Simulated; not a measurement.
Input deck for the program, then the block of the output on the nuclei.

The cell is a diffraction structure from the COD, relaxed with PBE at fixed cell and then changed (z stretched by 3 %, ions relaxed).

```yaml
crystal:
  lattice:
    - [-3.977, 8.4575, 2.694995]
    - [3.977, -8.4575, 2.694995]
    - [3.977, 8.4575, -2.694995]
  atoms:
    - { symbol: Ti, position: [0.1416525772, 0.1126398949, 0.254292472] }
    - { symbol: Ti, position: [0.8583474228, 0.8873601051, 0.745707528] }
    - { symbol: Ti, position: [0.6416525772, 0.3873601051, 0.0290126823] }
    - { symbol: Ti, position: [0.3583474228, 0.6126398949, 0.9709873177] }
    - { symbol: Ti, position: [0.43689237, 0.2422657724, 0.6791581424] }
    - { symbol: Ti, position: [0.56310763, 0.7577342276, 0.3208418576] }
    - { symbol: Ti, position: [0.93689237, 0.2577342276, 0.1946265976] }
    - { symbol: Ti, position: [0.06310763, 0.7422657724, 0.8053734024] }
    - { symbol: Ti, position: [0.058508092, 0.75, 0.308508092] }
    - { symbol: Ti, position: [0.441491908, 0.75, 0.691491908] }
    - { symbol: Ti, position: [0.941491908, 0.25, 0.691491908] }
    - { symbol: Ti, position: [0.558508092, 0.25, 0.308508092] }
    - { symbol: Ge, position: [0.2888587182, 0.2991627165, 0.5880214346] }
    - { symbol: Ge, position: [0.7111412818, 0.7008372835, 0.4119785654] }
    - { symbol: Ge, position: [0.7888587182, 0.2008372835, 0.9896960017] }
    - { symbol: Ge, position: [0.2111412818, 0.7991627165, 0.0103039983] }
    - { symbol: Ge, position: [0.067873261, 0.4025000451, 0.4703733061] }
    - { symbol: Ge, position: [0.932126739, 0.5974999549, 0.5296266939] }
    - { symbol: Ge, position: [0.567873261, 0.0974999549, 0.6653732159] }
    - { symbol: Ge, position: [0.432126739, 0.9025000451, 0.3346267841] }
    - { symbol: Ge, position: [0.75, 0.75, 0.0] }
    - { symbol: Ge, position: [0.25, 0.25, 0.0] }
kpoints:
  mp_grid: { grid: [8, 8, 8] }
scf:
  occupations: { method: fermi_dirac, width: 0.05 }
hamiltonian:
  xc: pbe
  pseudopotentials: { kind: paw }
output:
  forces: true
  stress: true
  populations: true
  efg:
    quadrupole_moments_barn: { Ti: 0.247, Ge: -0.196 }
    contact_densities: true
relax:
  f_tol: 0.02
  max_steps: 60
```

```sh
dft run input.yaml --threads 4 --pin off --max-ram 8192MiB --backend cpu --events-out ev --progress --plain --runs-dir out
```

The run relaxes the ions first, and the block belongs to the relaxed positions.

Of the output, the block on the nuclei alone is shown; the set-up, the SCF iterations, energies, forces and stress are cut. One atom of each set with nearly equal values is shown.

```
--- PAW observables at the nuclei: V_zz in 10²¹ V/m², potentials from the cell's mean, atoms counted from 1 ---
  atom   1  Ti V_zz =    -1.976470   η = 0.5157   by run symmetry: allowed   C_q = -11.8043 MHz
            electrostatic potential = -2531.216741 V   contact ρ = 56780.787996 e/Å³
  atom   5  Ti V_zz =    +3.063314   η = 0.9600   by run symmetry: allowed   C_q = +18.2954 MHz
            electrostatic potential = -2531.800726 V   contact ρ = 56782.378522 e/Å³
  atom   9  Ti V_zz =    -3.288434   η = 0.8929   by run symmetry: allowed   C_q = -19.6400 MHz
            electrostatic potential = -2532.136116 V   contact ρ = 56783.681963 e/Å³
  atom  13  Ge V_zz =   -11.174804   η = 0.6978   by run symmetry: allowed   C_q = +52.9603 MHz
            electrostatic potential = -4326.908366 V   contact ρ = 210249.932723 e/Å³
  atom  17  Ge V_zz =   -11.586035   η = 0.2668   by run symmetry: allowed   C_q = +54.9092 MHz
            electrostatic potential = -4326.942482 V   contact ρ = 210253.783972 e/Å³
  atom  21  Ge V_zz =    -9.854288   η = 0.9902   by run symmetry: allowed   C_q = +46.7020 MHz
            electrostatic potential = -4326.693155 V   contact ρ = 210249.445615 e/Å³
```

The relaxation (3 steps) took 5.3 min of wall time (21 min of CPU time) and 5 GiB at its peak, on 4 threads of Arm Neoverse V1 (aarch64; 8 cores open to the job, memory cap 8.0 GiB, no GPU), a shared host with a load of 0.4 a core.

The run finds no gap above 0.1 eV (a metal, or nearly one), so the gradients can move by 10 % or more with the k-mesh.
